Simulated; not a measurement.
Input and output of a relaxation of cell and atoms on BiB2P, ordered on the zincblende lattice (P-4m2) with 4 atoms a cell (a plane-wave code, PBE). The start is a rough guess from atomic radii.

```yaml
crystal:
  lattice:
    - [3.4412881396, 0.0, 0.0]
    - [0.0, 3.4412881396, 0.0]
    - [0.0, 0.0, 4.8667163591]
  atoms:
    - { symbol: P, position: [0.0, 0.0, 0.0] }
    - { symbol: B, position: [0.0, 0.5, 0.75] }
    - { symbol: Bi, position: [0.5, 0.5, 0.5] }
    - { symbol: B, position: [0.5, 0.0, 0.25] }
kpoints:
  mp_grid: { grid: [6, 6, 6] }
hamiltonian:
  xc: pbe
scf:
  occupations: { method: fermi_dirac, width: 0.02 }
relax:
  f_tol: 0.005
  cell: {}
output:
  write_density: true
  write_potential: true
  elf: true
  volumetric_format: npy
```

In the abridged output below, numbers in square brackets stand for lines, or ends of lines, that were taken out.
```
Pseudopotential: P, paw, valence charge 5, recommended cutoff 420 eV (normal)
Pseudopotential: B, paw, valence charge 3, recommended cutoff 420 eV (normal)
Pseudopotential: Bi, paw, valence charge 15, recommended cutoff 420 eV (normal)
Functional definition: PBE
Crystal: 4 atoms, lattice volume = 57.634 Å³
Basis set: ecut = 420 eV, 1125 PW (Γ)
Bands: 17, of which v1, the nominal top of the filled ones, is band 13 counted from 1 (12 counted from 0)
Symmetry: 8 space group operations
Space group: P-4m2 (ITA 115)
k-points: 40 of 216 (time reversal used)
preconditioner: auto → none  [σ=0.020 eV  ℏωp=24.9 eV]
relax step 1: F+E_penalty+E_count = -13461.17072191 eV  max|allowed force component| = 4.843e0 eV/Å  Δτ_max = 0.0000 Å  P = +19.714 GPa  Ω = 57.634 Å³
--- Relaxed structure (6 steps of the walk, 6 accepted, 2 SCFs on fresh bases) ---
[1]
```

Problem. Give the withheld lines. They hold the relaxed structure.

Solution.
```
[1]
  F+E_penalty+E_count = -13462.48168948 eV   max|allowed force component| = 6.000e-5 eV/Å
  cell:  # Å, volume = 63.0154 Å³
    - [3.514088, 0.000000, 0.000000]
    - [0.000000, 3.514088, 0.000000]
    - [0.000000, 0.000000, 5.102951]
  atoms:
    - { symbol: P, position: [0.000000, 0.000000, 0.000000] }
    - { symbol: B, position: [0.000000, 0.500000, 0.796256] }
    - { symbol: Bi, position: [0.500000, 0.500000, 0.500000] }
    - { symbol: B, position: [0.500000, 0.000000, 0.203744] }
```
The trailing digits, and the zero of the energies, depend on the potentials and thresholds.

Command: `dft run input.yaml --threads 2 --pin off --max-ram 2211MiB --backend cpu --events-out ev --progress --plain --runs-dir out`.

Note: simulated data, non-magnetic, for a generated structure that need not be the stable one.

Where bands overlap, v1 and c1 are numbered by the electron count and aren't everywhere filled or empty.

Where bands overlap the cell is a metal at that level, and these k meshes limit energies, forces and stress. Overlaps of a few tenths of an eV in semilocal functionals can be an artefact that a hybrid or GW lifts.

Wall-clock times with 4 atoms in the input: PBE band structure, 12 s; PBE relaxation, 32 s. They ran on 2 threads (processor not recorded). Each time covers all that its run computed. The program was a development build.
